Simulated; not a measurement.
Method: DFT PBE, scalar-relativistic, plane waves, PAW. Settings: cutoff 420 eV, Γ-centred meshes spaced at most about 0.3 Å⁻¹, and about 0.25 Å⁻¹ or finer for metals (2π included), Gaussian smearing. No spin polarisation.

Energies over the elements count from the elements' standard structures at the same level (N₂ as a molecule), with no fitted energy shifts.

These are static total energies at zero pressure. Larger cells and other orderings weren't all tried, so the list isn't exhaustive. Spin–orbit coupling, which can matter for Ta, is left out.

A search for Ta3AlN4 gave 4 distinct relaxed structures. Coordination counts N atoms around Al and Ta (those within 1.25 times the shortest such distance or 1.15 times the sum of covalent radii). Cells relaxed within their symmetry can be saddle points.

Question: Which structure of Ta3AlN4 came out lowest?

Answer: The one with Ta and Al ordered on tungsten carbide sites, space group P-6m2 (No. 187), reached from: Ta and Al ordered on tungsten carbide sites. It has a = 2.934 Å, c = 11.264 Å, 10.5 Å³/atom, no gap on the mesh. Ta on a site of symmetry 3m has 6 N at 2.23 Å, 1 Al at 2.73 Å and 7 Ta at 2.90–2.93 Å; Ta on a site of symmetry -6m2 has 6 N at 2.23 Å and 8 Ta at 2.90–2.93 Å; Al is surrounded by 6 N at 2.13 Å and 2 Ta at 2.73 Å; around N on its first site lie 3 Al at 2.13 Å and 3 Ta at 2.23 Å; 1 more site not described. Its energy over the elements is −0.98 eV/atom. It lies below the elements, which doesn't yet make it stable against other compounds or structures. An observed structure of this formula, if there is one, may be missing.

```cif
data_structure
_symmetry_space_group_name_H-M 'P-6m2'
_symmetry_Int_Tables_number 187
_cell_length_a 2.9343
_cell_length_b 2.9343
_cell_length_c 11.2638
_cell_angle_alpha 90.000
_cell_angle_beta 90.000
_cell_angle_gamma 120.000
_cell_volume 83.99
loop_
_atom_site_label
_atom_site_type_symbol
_atom_site_symmetry_multiplicity
_atom_site_Wyckoff_symbol
_atom_site_fract_x
_atom_site_fract_y
_atom_site_fract_z
_atom_site_occupancy
Ta1 Ta 2 g 0.00000 0.00000 0.24252 1
Ta2 Ta 1 b 0.00000 0.00000 0.50000 1
Al1 Al 1 a 0.00000 0.00000 0.00000 1
N1 N 2 i 0.66667 0.33333 0.88607 1
N2 N 2 i 0.66667 0.33333 0.37138 1
```

Question: How much higher is the Cmmm structure with 10.3 Å³/atom and coordination Ta 6, Al 6 (reached from: Ta and Al ordered on rock salt sites)?

Answer: 86 meV/atom. It has no gap on its mesh.

Question: How much higher is the P-3m1 structure with 10.3 Å³/atom and coordination Ta 6, Al 6 (reached from: Ta and Al ordered on nickel arsenide sites)?

Answer: 53 meV/atom. It has no gap on its mesh.

Some candidate types were left out of the draw beforehand, so a known form may be missing.
